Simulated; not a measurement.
Computed with DFT PBE, scalar-relativistic, plane waves, PAW. Settings: cutoff 420 eV, Γ-centred meshes spaced at most about 0.3 Å⁻¹, and about 0.25 Å⁻¹ or finer for metals (2π included), Gaussian smearing. No spin polarisation.

All energies are static (0 K, no zero-point motion).

Question: Order these relaxed structures of Mg5ZrN2 by energy, lowest first, with the energy over the lowest of them.
A.

```
Mg Zr N
1.0
     3.19334    0.00000    0.00000
    -1.59667    2.76551    0.00000
     0.00000    0.00000   15.53780
Mg Zr N
5 1 2
Direct
  0.66667 0.33333 0.16133
  0.66667 0.33333 0.83867
  0.00000 0.00000 0.66494
  0.66667 0.33333 0.50000
  0.00000 0.00000 0.33506
  0.00000 0.00000 0.00000
  0.33333 0.66667 0.08876
  0.33333 0.66667 0.91124
```

B.

```
Mg Zr N
1.0
     3.21206    0.00000    0.00000
     0.00000    3.21206    0.00000
     0.00000    0.00000   26.50814
Mg Zr N
10 2 4
Direct
  0.00000 0.50000 0.79280
  0.00000 0.50000 0.12742
  0.50000 0.00000 0.20720
  0.50000 0.00000 0.87258
  0.00000 0.50000 0.62798
  0.50000 0.00000 0.54248
  0.50000 0.00000 0.37202
  0.00000 0.50000 0.45752
  0.00000 0.50000 0.28758
  0.50000 0.00000 0.71242
  0.00000 0.50000 0.95266
  0.50000 0.00000 0.04734
  0.00000 0.50000 0.87231
  0.00000 0.50000 0.04222
  0.50000 0.00000 0.12769
  0.50000 0.00000 0.95778
```

Answer: B (0 meV/atom), A (54 meV/atom). Forms: B P4/nmm; A P-6m2. Counting Mg or Zr atoms around N (for each partner element, those within 1.25 times its shortest distance or 1.15 times the sum of covalent radii, where it is the nearest in units of that sum or under 1.3; a plus sign parts groups by distance over the sum of covalent radii; a slash parts the counts of unlike sites): B has N 1+5/6; A has N 6. Both come from invented guesses.

Cells relaxed within their symmetry can be saddle points. Some types were kept out of the candidates beforehand, so the set may lack a known form.
